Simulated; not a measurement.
Theory: DFT PBE, scalar-relativistic, plane waves, PAW. All cells share a 420 eV cutoff and Γ-centred k meshes spaced about 0.3 Å⁻¹ or finer (0.25 for metals, 2π included). No spin polarisation.

These relaxed cells of Zn₃CdSe₄ both derive from the zinc-blende structure, more or less distorted, and differ in how Zn and Cd are arranged on its sites.

Cell 1.

```
Zn Cd Se
1.0
     2.06364    1.19144   13.57068
    -2.06364    1.19144   13.57068
     0.00000   -2.38288   13.57068
Zn Cd Se
3 1 4
Direct
  0.75282 0.75282 0.75282
  0.49977 0.49977 0.49977
  0.24687 0.24687 0.24687
  0.99858 0.99858 0.99858
  0.69208 0.69208 0.69208
  0.43883 0.43883 0.43883
  0.93310 0.93310 0.93310
  0.18594 0.18594 0.18594
```

Cell 2.

```
Zn Cd Se
1.0
    -2.92542    2.92542    5.83336
     2.92542   -2.92542    5.83336
     2.92542    2.92542   -5.83336
Zn Cd Se
3 1 4
Direct
  0.25000 0.75000 0.50000
  0.75000 0.25000 0.50000
  0.50000 0.50000 0.00000
  0.00000 0.00000 0.00000
  0.39394 0.86738 0.00000
  0.86738 0.39394 0.00000
  0.13262 0.13262 0.52656
  0.60606 0.60606 0.47344
```

Q: Which ordering is lower in energy, and by how much?

A: Cell 2 (I-42m) is lower; cell 1 (R3m) lies 10 meV/atom higher. Cell 2, 25.0 Å³/atom, gap 0.93 eV on its mesh: Zn on a site of symmetry -4 is surrounded by 4 Se at 2.50 Å; Zn on a site of symmetry -42m has 4 Se at 2.48 Å; Cd is surrounded by 4 Se at 2.66 Å; Se is surrounded by 3 Zn at 2.48–2.50 Å and 1 Cd at 2.66 Å. Cell 1, 25.0 Å³/atom, gap 0.75 eV on its mesh: around Zn on its first site lie 4 Se at 2.47–2.51 Å; Zn on its second site has 4 Se at 2.48–2.51 Å; Cd has 4 Se at 2.62–2.67 Å; around Se on its first site lie 1 Zn at 2.47 Å and 3 Cd at 2.62 Å; 4 more sites not described.

Kohn–Sham gaps at this level usually fall short of measured ones. With atoms moved at random, cell 2 came back. Cell 1 had no clear such test and can be a saddle point. Other orderings may lie lower.

Of two of the runs behind this (PBE cell relaxation; inputs of 8 atoms), the shorter needed 2.5 min of wall time and the longer 5.1 min, on one thread of Intel Xeon 6975P-C (Granite Rapids). Launch command: `dft run input.yaml --threads 1 --pin off --max-ram 2560MiB --backend cpu --events-out ev --progress --plain --runs-dir out`. The hosts were shared, so the times are rough. The program was a development build.
